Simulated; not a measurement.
Method: DFT PBE, scalar-relativistic, plane waves, PAW. All cells share a 420 eV cutoff and Γ-centred k meshes spaced about 0.3 Å⁻¹ or finer (0.25 for metals, 2π included). No spin polarisation.

Temperature and zero-point effects are left out.

Two relaxed structures of NbAl₄F₃:

1.

```cif
data_structure
_symmetry_space_group_name_H-M 'P4mm'
_symmetry_Int_Tables_number 99
_cell_length_a 3.6874
_cell_length_b 3.6874
_cell_length_c 11.4666
_cell_angle_alpha 90.000
_cell_angle_beta 90.000
_cell_angle_gamma 90.000
_cell_volume 155.91
loop_
_atom_site_label
_atom_site_type_symbol
_atom_site_symmetry_multiplicity
_atom_site_Wyckoff_symbol
_atom_site_fract_x
_atom_site_fract_y
_atom_site_fract_z
_atom_site_occupancy
Al1 Al 1 a 0.00000 0.00000 0.03740 1
Al2 Al 1 a 0.00000 0.00000 0.69037 1
Al3 Al 2 c 0.00000 0.50000 0.48183 1
Nb1 Nb 1 b 0.50000 0.50000 0.65459 1
F1 F 1 a 0.00000 0.00000 0.18211 1
F2 F 2 c 0.00000 0.50000 0.00094 1
```

2.

```cif
data_structure
_symmetry_space_group_name_H-M 'Cm'
_symmetry_Int_Tables_number 8
_cell_length_a 5.6819
_cell_length_b 8.1719
_cell_length_c 5.8743
_cell_angle_alpha 90.000
_cell_angle_beta 98.999
_cell_angle_gamma 90.000
_cell_volume 269.40
loop_
_atom_site_label
_atom_site_type_symbol
_atom_site_symmetry_multiplicity
_atom_site_Wyckoff_symbol
_atom_site_fract_x
_atom_site_fract_y
_atom_site_fract_z
_atom_site_occupancy
Al1 Al 4 b 0.60089 0.75028 0.32431 1
Al2 Al 2 a 0.32044 0.00000 0.10428 1
Al3 Al 2 a 0.90099 0.00000 0.63587 1
Nb1 Nb 2 a 0.82643 0.00000 0.17505 1
F1 F 2 a 0.21592 0.00000 0.78975 1
F2 F 4 b 0.80659 0.14818 0.82855 1
```

Question: Which is lower in energy, and by how much?

Answer: Cell 1 is lower, by 7 meV/atom. Cell 1 has space group P4mm (No. 99), 19.5 Å³/atom and no gap on its mesh; cell 2 has space group Cm (No. 8), 16.8 Å³/atom and no gap. Counting F atoms around Al and Nb (those within 1.25 times the shortest such distance or 1.15 times the sum of covalent radii, 1.27 where that leaves under three; a plus sign parts nearer from farther groups; the shortest distance is added where it exceeds 1.18 times the sum of covalent radii; a slash parts the counts of unlike sites), cell 1 has Nb 4 from 4.4 Å, Al 2 from 3.9 Å/4 from 4.0 Å/1+4 and cell 2 has Nb 2, Al 1/3/4+2 from 3.1 Å. In cell 1, Al on a site of symmetry 4mm has 1 F at 1.66 Å and 4 F at 1.89 Å; Nb is surrounded by 8 Al at 2.64–2.71 Å; around F on a site of symmetry 4mm lies 1 Al at 1.66 Å; 3 more sites not described. In cell 2, around Al on a site of symmetry 1 lie 2 Nb at 2.63–2.64 Å, 4 Al at 2.78–2.84 Å, 2 Al at 3.07–3.08 Å and 4 F at 3.12–3.41 Å; around Nb lie 2 F at 2.36 Å, 5 Al at 2.63–2.67 Å and 2 Al at 2.84–2.90 Å; F on a site of symmetry m is surrounded by 2 Al at 1.85–1.87 Å, 2 F at 2.66 Å, 2 F at 2.92 Å, 2 Al at 3.40 Å and 1 Nb at 3.40 Å; 3 more sites not described. Both come from trial cells of a structure search.

The k mesh leaves some 4 meV/atom of noise in the energy of each metallic cell. Weakly bound directions are ill-defined at this level, which has no dispersion term (P4mm), and this can change margins and order among such cells. The zero gap of P4mm may come from the functional, which often closes small gaps, or the cell may be a true semimetal. Cell 1 has imaginary phonons (to 121i cm⁻¹), so it is a saddle point at this level. With atoms moved at random, cell 2 came back.

Wall times, where recorded: PBE cell relaxation (2 runs, 8 atoms), 3.7 to 7.5 min each on one thread; PBE phonon run, 10 min on 3 threads. They ran on Arm Neoverse V1. Launch command of the longest: `dft run input.yaml --threads 3 --pin off --max-ram 7680MiB --backend cpu --events-out ev --progress --plain --runs-dir out`. This isn't a like-for-like benchmark. The hosts were shared with other jobs. The program was a development build.
